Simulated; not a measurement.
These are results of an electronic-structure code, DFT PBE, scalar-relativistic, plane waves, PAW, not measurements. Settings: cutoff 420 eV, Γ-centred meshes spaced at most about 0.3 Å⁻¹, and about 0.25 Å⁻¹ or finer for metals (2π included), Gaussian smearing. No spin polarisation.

Temperature and zero-point effects are left out.

Two forms of Mg2BeS5 were relaxed alike.

A.

```
CELL_PARAMETERS angstrom
0.00000 11.09292 2.53155
2.49743 0.00000 2.53155
2.49743 11.09292 0.00000
ATOMIC_POSITIONS crystal
Mg 0.00989 0.78309 0.21691
Mg 0.78309 0.00989 0.99011
Be 0.47146 0.47146 0.52854
S 0.87870 0.87870 0.12130
S 0.29499 0.49476 0.50524
S 0.39253 0.39253 0.10748
S 0.49476 0.29499 0.70501
S 0.89253 0.89253 0.60747
```

B.

```
CELL_PARAMETERS angstrom
3.81746 0.00000 0.00000
-1.90873 3.30602 0.00000
0.00000 0.00000 12.48365
ATOMIC_POSITIONS crystal
Mg 0.00000 0.00000 0.15026
Mg 0.33333 0.66667 0.51687
Be 0.00000 0.00000 0.93001
S 0.00000 0.00000 0.61503
S 0.00000 0.00000 0.77744
S 0.33333 0.66667 0.00328
S 0.66667 0.33333 0.24059
S 0.66667 0.33333 0.41153
```

Question: Which would you expect to be lower, and how large is the difference?

Answer: A is lower, by 57 meV/atom. A has space group Fmm2 (No. 42), 17.5 Å³/atom and no gap on its mesh; B has space group P3m1 (No. 156), 19.7 Å³/atom and no gap. Counting S atoms around Be and Mg (those within 1.25 times the shortest such distance or 1.15 times the sum of covalent radii, 1.27 where that leaves under three; a plus sign parts nearer from farther groups; a slash parts the counts of unlike sites), A has Mg 5, Be 1+2+2 and B has Mg 3+3/6, Be 1+3. B holds S–S pairs (shortest 2.03 Å); in A the shortest S–S distance is 2.50 Å, near bonding range too. Both come from invented guesses. The lowest form computed isn't among them: it has space group P1 (No. 1), 18.6 Å³/atom and lies 112 meV/atom below the best shown.

Weakly bound directions are ill-defined at this level, which has no dispersion term (Fmm2), and this can change margins and order among such cells. Cells relaxed within their symmetry can be saddle points. Some structure types and database cells were kept out of the candidates from the start, so a known form may be missing.
